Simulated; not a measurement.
Equation of state of gallium, hcp

These are results of an electronic-structure code, DFT, PBEsol, plane waves (420 eV) with PAW, scalar-relativistic, not measurements. The PAW files were generated under PBE, with cores re-solved for the functional.

The cell is scaled uniformly from the relaxed one, with fractional coordinates and shape fixed. Energies are extrapolated to zero smearing, pressures are those at the given smearing. Magnetic state: spin not included.

| V (Å³/atom) | E − E₀ (meV/atom) | P (GPa) |
| --- | --- | --- |
| 15.707 | 63.8 | 10.47 |
| 16.421 | 26.9 | 6.24 |
| 17.135 | 6.8 | 2.88 |
| 17.849 | 0.0 | 0.22 |
| 18.563 | 3.9 | -1.90 |
| 19.277 | 16.3 | -3.57 |
| 19.991 | 35.3 | -4.90 |

Task: Fit a third-order Birch-Murnaghan equation.

Result: V₀ = 17.92 Å³/atom, B₀ = 58 GPa, B₀′ = 4.8.

Time and hardware: 7 timed runs behind this (PBEsol equation of state; inputs of 2 atoms) needed 1.5 to 2.3 s of wall time each (median 1.8 s), on 2 threads (processor not recorded). The program was a development build.
